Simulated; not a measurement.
**Notes on CsHgF₃**

```yaml
crystal:
  lattice:
    - [4.53612, 0.00000, 0.00000]
    - [0.00000, 4.53612, 0.00000]
    - [0.00000, 0.00000, 4.53612]
  atoms:
    - { symbol: Cs, position: [0.00000, 0.00000, 0.00000] }
    - { symbol: Hg, position: [0.50000, 0.50000, 0.50000] }
    - { symbol: F, position: [0.00000, 0.50000, 0.50000] }
    - { symbol: F, position: [0.50000, 0.00000, 0.50000] }
    - { symbol: F, position: [0.50000, 0.50000, 0.00000] }
```

Method: r2SCAN, no spin polarisation; PAW, plane waves to 500 eV, 6×6×6 Γ-centred mesh, fermi-dirac occupations (width 0.1 eV), atoms fixed.

Task: What is the formation energy?

Result: -2.20 eV an atom against the elements' usual phases (free molecules for gases, crystals otherwise, with no correction for O₂ or N₂), so it is bound against them; other compounds may still compete. Relaxing would lower it.

Task: Describe some of the short contacts.

Result: Hg–F at 2.27 Å: least valence density 0.41 e/Å³ and ELF 0.11 there. Cs–F at 3.21 Å: least valence density 0.07 e/Å³ and ELF 0.03 there, a closed-shell (ionic or weak) contact. These are pseudo-fields; inside the PAW spheres they differ from the all-electron ones.

Task: Is the cell too large or too small?

Result: The pressure is 2.1 GPa (compression positive), so with the atoms held at these fractions the cell would first expand.

Task: What is the band gap?

Result: The gap is 1.22 eV, indirect (the least direct gap found is 3.65 eV). A semilocal functional usually gives too small a gap.

Task: What is the character of the valence top and the conduction bottom?

Result: Within 0.7 eV of the edges, the states project mainly on F p (60 %) and Hg d (38 %) below the gap and on Hg s (58 %) and Cs s (20 %) above it.

Origin: a known structure type with other elements, at an estimated volume, so it need not be a known compound. Caveats: no spin-orbit coupling, which can shift this gap by tenths of an eV.

Run time: the run behind this (5 atoms in its input) needed 29 s on one thread (processor not recorded). The program was a development build.
